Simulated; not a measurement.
The calculation used an electronic-structure code, DFT PBE, scalar-relativistic, plane waves, PAW. All cells share a 420 eV cutoff and Γ-centred k meshes spaced at most about 0.3 Å⁻¹ (about 0.25 or finer for metals, 2π included). No spin polarisation.

These are static total energies at zero pressure.

Problem. Which of these relaxed structures of Si2As3 is the lowest in energy?
A. Space group Imm2 (No. 44), orthorhombic, a = 3.611 Å, b = 11.430 Å, c = 5.614 Å. Si is surrounded by 4 As at 2.38–2.42 Å; As on a site of symmetry m is surrounded by 3 Si at 2.38–2.42 Å; around As on a site of symmetry mm2 lie 2 Si at 2.39 Å.
B. Space group R-3m (No. 166), trigonal, a = 3.697 Å, c = 23.678 Å. Around Si lie 3 As at 2.48 Å and 3 As at 2.68 Å; As on a site of symmetry 3m is surrounded by 3 Si at 2.48 Å; As on a site of symmetry -3m has 6 Si at 2.68 Å.
C. Space group R-3c (No. 167), trigonal, a = 6.359 Å, c = 16.910 Å. Around Si lie 6 As at 2.48–2.58 Å; As has 4 Si at 2.48–2.58 Å.

Solution. A. The next of these, B, lies 88 meV/atom higher. Forms: A Imm2; B tetradymite type, R-3m; C corundum type, R-3c. Counting As atoms around Si (those within 1.25 times the shortest such distance or 1.15 times the sum of covalent radii, 1.27 where that leaves under three): A has Si 4; B has Si 6; C has Si 6. All come from invented guesses. The lowest form computed isn't among them: it has space group P-3m1 (No. 164), 26.6 Å³/atom and lies 114 meV/atom below the best shown. Even the lowest of the cells shown lies +0.05 eV/atom against the elements.

In Imm2, R-3m an odd number of electrons in the primitive cell allows no gap without spin; a larger cell or a magnetic state could open one. Cells relaxed within their symmetry can be saddle points. Some types were kept out of the candidates beforehand, so the set may lack a known form.
